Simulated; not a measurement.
# Rb4I2O: reading a single point

```xyz
7
Lattice="0.0000 5.5076 0.0000 5.5076 0.0000 0.0000 2.7538 2.7538 -9.0807" Properties=species:S:1:pos:R:3 pbc="T T T"
O     0.0000    0.0000    0.0000
I     2.7538    2.7538   -2.7587
I     5.5076    5.5076   -6.3220
Rb    2.7538    2.7538   -6.3220
Rb    5.5076    5.5076   -2.7587
Rb    0.0000    2.7538    0.0000
Rb    2.7538    0.0000    0.0000
```

Single point with PBE, no spin polarisation. Cutoff 420 eV, PAW datasets, 5×5×5 Γ-centred k mesh, fermi-dirac filling (width 0.1 eV).

**Forces.** The largest is on I2 (and as large on other atoms): 0.20 eV/Å, components (0.00, 0.00, 0.20). It makes 180° with the line to a nearest neighbour, Rb4 at 3.56 Å, pointing away from it.
**Stress.** The pressure is 0.8 GPa (compression positive), so with the atoms held at these fractions the cell would first expand.
**Charges.** Bader charges in e: Rb +0.77, I -0.81, O -1.46. In the mean Rb gives up most and O takes most.
**Formation energy.** -1.28 eV an atom against the elements' usual phases (free molecules for gases, crystals otherwise, with no correction for O₂ or N₂), so it is bound against them; other compounds may still compete. Relaxing would lower it.
**Electronic structure.** The gap is 0.84 eV, direct at the points sampled. A semilocal functional usually gives too small a gap.

Origin: a known structure type with other elements, at an estimated volume, so it need not be a known compound. 

The run behind this (7 atoms in its input) took 54 s of wall time on one thread (processor not recorded). The program was a development build.
